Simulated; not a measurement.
**¹⁷O NMR of the central transition in Rb2TiSi3O9**

Cell: a diffraction structure from the COD, its atoms then relaxed with PBE in this cell.

Space group P6_3/m (No. 176); a = 6.8960, c = 9.9430 Å, γ = 120.00°.

```csv
site,Wyckoff,site symmetry,x,y,z
Rb,4f,3..,0.3333,0.6667,0.0583
Ti,2b,-3..,0.0000,0.0000,0.0000
Si,6h,m..,0.3779,0.2444,0.2500
O13,6h,m..,0.4915,0.0820,0.2500
O19,12i,1,0.2455,0.2180,0.1120
```

One atom of each set is listed.

Level of theory: DFT, r2SCAN, plane waves and PAW, scalar-relativistic, 500 eV cutoff, Γ-centred 4×4×3 k-points, Fermi–Dirac smearing 0.02 eV.

¹⁷O has I = 5/2 and Q = -25.58 mb (Pyykkö 2018); at 7.05 T its Larmor frequency is ν₀ = 40.7 MHz. Only the quadrupole interaction is simulated: positions count from each site's isotropic chemical shift, and shift anisotropy, dipolar and J coupling are left out.

Problem. Give C_Q, η, the quadrupolar product P_Q = |C_Q|(1 + η²/3)^½, the second-order isotropic shift and the breadth of the pattern (static powder) for each O site.

Solution. 

```csv
site,first shell,C_Q (MHz),η,P_Q (MHz),δ_QIS (ppm),breadth (kHz)
O13,"2 Si at 1.66–1.67 Å, angle 134°; also 2 Rb at 3.15 Å",-4.86,0.41,5.00,-90.4,24.8
O19,"1 Si at 1.61 Å, 1 Ti at 1.96 Å, angle 143°; also 2 Rb at 2.89–3.10 Å",-3.48,0.12,3.49,-44.1,10.3
```

δ_QIS = −(ν_Q²/30ν₀²)[I(I+1) − 3/4](1 + η²/3) × 10⁶ ppm with ν_Q = 3|C_Q|/[2I(2I−1)]; it falls as 1/B₀² in ppm, and the breadth as 1/B₀ in kHz.

At O13 V_zz runs parallel to the line that joins its two neighbours (within 1°). At O19 V_zz points along the shorter of its two bonds, to Si (within 9°).

The largest force is 0.4 eV/Å, so the atoms aren't at the calculated equilibrium and relaxing them would move these values.

Hardware: 1 thread of Arm Neoverse V1 (aarch64; 8 cores open to the job, memory cap 3.0 GiB, no GPU), a shared host with a load of 0.6 a core. Wall time 96 s, CPU time 96 s, peak memory 1.8 GiB.
